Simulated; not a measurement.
**Notes on CsSb**

```
Cs Sb
1.0
     0.00000    3.36123    3.36123
     3.36123    0.00000    3.36123
     3.36123    3.36123    0.00000
Cs Sb
1 1
Direct
  0.00000 0.00000 0.00000
  0.50000 0.50000 0.50000
```

Method: PBE, no spin polarisation; PAW, plane waves to 420 eV, 7×7×7 Γ-centred mesh, cold occupations (width 0.1734 eV), atoms fixed.

Problem. Is the cell too large or too small?

Solution. The pressure is 8.2 GPa (compression positive), so with the atoms held at these fractions the cell would first expand.

Problem. Is there a gap?

Solution. It is a metal, with about 4.6 states/eV a cell as the mean within 0.25 eV of the Fermi level, mostly Sb p (87 %).

Problem. Describe some of the short contacts.

Solution. Cs–Sb at 3.36 Å: least valence density 0.16 e/Å³ and ELF 0.22 there. Both are smooth PAW fields, read partly inside the augmentation spheres.

Problem. Is it stable against the elements?

Solution. 0.81 eV an atom against the elements' usual phases (free molecules for gases, crystals otherwise, with no correction for O₂ or N₂), so at this geometry it isn't bound against them. Relaxing would lower it.

Problem. Are the atoms at rest?

Solution. The forces vanish by the symmetry of the sites.

Problem. How is the charge shared?

Solution. Bader charges in e: Cs +0.51, Sb -0.51. In the mean Cs gives up most and Sb takes most.

Origin: a known structure type with other elements, at an estimated volume, so it need not be a known compound. Caveats: many states at the Fermi level without spin polarisation, so a magnetic state may lie lower; the Fermi level lies in a narrow band between gaps, which spin or distortion may split; wide smearing.

The run behind this (2 atoms in its input) took 9 s of wall time on one thread (processor not recorded). The program was a development build.
